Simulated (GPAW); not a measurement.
Crystal: SnS.

```xyz
2
Lattice="2.2852 -2.7595 0.0000 2.2852 2.7595 0.0000 0.0000 0.0000 3.6138" Properties=species:S:1:pos:R:3 pbc="T T T"
Sn    0.0000    0.0000    0.0000
S     2.2852    0.0000    1.8069
```

The cell was built by a generator and needn't be a form met in nature.

Base run:

| Item | Value |
| --- | --- |
| Program | GPAW 26.7.0 |
| Functional | RPBE |
| Potentials or basis | the program's PAW data sets (release 1.2.1) made for this functional |
| Cutoff | 600 eV |
| Basis | pw |
| k mesh | 8 × 8 × 7 |
| Occupations | fermi-dirac, width 0.05 eV |
| Spin | no spin polarisation |

Its results: pressure 1.9 GPa.

The run is repeated on the same cell with these changes: functional from RPBE to revPBE; band points from 60 to 100. What comes out?

Pressure 1.4 GPa.

Wall-clock times with 2 atoms in the input: RPBE band structure, 51 s; revPBE band structure, 63 s. They ran on one thread of Arm Neoverse V2. Each time covers all that its run computed. The hosts were shared with other jobs.
